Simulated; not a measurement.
## RhO2: reading a single point

```
Rh O
1.0
     4.57297    0.00000    0.00000
     0.00000    4.57297    0.00000
     0.00000    0.00000    3.00605
Rh O
2 4
Direct
  0.00000 0.00000 0.00000
  0.50000 0.50000 0.50000
  0.30400 0.30400 0.00000
  0.69600 0.69600 0.00000
  0.80400 0.19600 0.50000
  0.19600 0.80400 0.50000
```

Level: PBEsol, with U_eff = 2.33 eV on Rh d (all-electron-ortho-atomic projectors), collinear spin; 420 eV; 5×5×8 Γ-centred mesh; fermi-dirac occupations (width 0.0322 eV); the program, fixed geometry.

The state carries no moments; the state need not be the lowest.

**Contacts.** Rh–O at 1.97 Å: least valence density 0.85 e/Å³ and ELF 0.23 there. Both are smooth PAW fields, read partly inside the augmentation spheres.
**Electronic structure.** It is a metal, with about 4.1 states/eV a cell as the mean within 0.25 eV of the Fermi level, mostly O p (56 %) and Rh d (42 %).
**Stress.** The pressure is -3.4 GPa (compression positive), so with the atoms held at these fractions the cell would first shrink. The principal stresses -7.1, -7.1, 4.1 GPa differ, so its shape would change too.
**Forces.** Nearly at rest: the largest force is 0.002 eV/Å.

Origin: a known structure type with other elements, at an estimated volume, so it need not be a known compound.

The run behind this (6 atoms in its input) needed 3.5 min (wall time) on one thread (processor not recorded). The program was a development build.
